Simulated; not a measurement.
**Structure relaxation of ScW3**

All numbers below come from DFT PBE, scalar-relativistic, plane waves, PAW. Cutoff 420 eV, Γ-centred k mesh, Gaussian smearing, no spin polarisation in the final step.

This is the end of a relaxation of cell and atoms.

```xyz
4
Lattice="4.1115 0.0000 0.0000 0.0000 4.1115 0.0000 0.0000 0.0000 4.1115" Properties=species:S:1:pos:R:3 pbc="T T T"
Sc    0.0000    0.0000    0.0000
W     0.0000    2.0557    2.0557
W     2.0557    0.0000    2.0557
W     2.0557    2.0557    0.0000
```

The zero of energy is the elements' standard structures at the same level; no fitted shifts are applied.

Q: What space group does it have?

A: Pm-3m (No. 221). Conventional cell: a = 4.111 Å. Around Sc lie 12 W at 2.91 Å; W has 4 Sc at 2.91 Å and 8 W at 2.91 Å.

Q: What is its formation energy per atom?

A: 0.58 eV/atom.

Q: Is it a metal?

A: Yes, bands cross the Fermi level on the 12×12×12 mesh.

The final run used a 12×12×12 mesh on its 4-atom cell and 0.10 eV smearing. For metals, differences of a few meV/atom aren't resolved. Spin–orbit coupling is left out. The cell came from a trial start, so ScW3 may not exist in this structure.

Cost: 6 runs of about 7.6 core-minutes in all, on Intel Xeon 6975P-C (Granite Rapids) (shared hosts).